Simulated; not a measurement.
## LuH$_{2}$ under several functionals and dispersion corrections (calculated)

Starting cell:

Space group Fm-3m (No. 225). a = 5.033 Å, b = 5.033 Å, c = 5.033 Å, α = 90.00°, β = 90.00°, γ = 90.00°
```
atom  site  symmetry       x       y       z
  Lu    4a      m-3m  0.0000  0.0000  0.0000
   H    8c      -43m  0.2500  0.7500  0.7500
```

Plane waves and PAW, scalar-relativistic (no spin–orbit coupling), 8×8×8 k-mesh. No spin polarisation. In the setting of the table the starting cell (space group Fm-3m) has 3.559 × 3.559 × 3.559 Å, angles 60.0 / 60.0 / 60.0°. Each functional was followed to zero pressure by scaling the cell, shape and atoms held, then fitted over four more volumes within ±4 % of it.

Q: What cell, stiffness and gap does each give?

A: 
```
     functional  V0 (Å³/atom)                                                 cell  B0 (GPa)  B′ from the pressures               gap on the mesh  cutoff (eV)
           BLYP         10.86  3.585 × 3.585 × 3.585 Å, angles 60.0 / 60.0 / 60.0°        86                    3.9  zero (metallic on this mesh)          420
 r2SCAN + rVV10         10.27  3.519 × 3.519 × 3.519 Å, angles 60.0 / 60.0 / 60.0°        99                    3.8  zero (metallic on this mesh)          500
revPBE + D3(BJ)         10.09  3.498 × 3.498 × 3.498 Å, angles 60.0 / 60.0 / 60.0°        97                    3.8  zero (metallic on this mesh)          420
   PBE + D3(BJ)         10.20  3.511 × 3.511 × 3.511 Å, angles 60.0 / 60.0 / 60.0°        97                    3.8  zero (metallic on this mesh)          420
PBEsol + D3(BJ)          9.85  3.471 × 3.471 × 3.471 Å, angles 60.0 / 60.0 / 60.0°       104                    3.8  zero (metallic on this mesh)          420
```

The volumes span 10.3 %, from PBEsol + D3(BJ) to BLYP. The stiffness doesn't follow the volume steadily: stiffest PBEsol + D3(BJ) (104 GPa at 9.85 Å³/atom), softest BLYP (86 GPa at 10.86 Å³/atom), yet r2SCAN + rVV10 is stiffer than PBE + D3(BJ) in a larger cell (99 against 97 GPa). Pairwise dispersion terms leave out the screening by a metal's electrons, and so tend to pull metals in too far.

Points behind the fit for PBEsol + D3(BJ):

```
V (Å³/atom)  E − Emin (meV/atom)  P (GPa)
      9.459                 5.32     4.53
      9.656                 1.28     2.12
      9.853                 0.00    -0.06
     10.050                 1.32    -2.04
     10.247                 4.94    -3.84
```

Cost: 30 of the runs behind this (inputs of 3 atoms) took 0.44 to 1.5 s of wall time each (median 0.56 s), on 4 threads of Arm Neoverse V1. Launch command: `dft run input.yaml --threads 4 --pin off --max-ram 6144MiB --backend cpu --events-out ev --progress --plain --runs-dir out`. The hosts were shared, so the times are rough. The program was a development build.
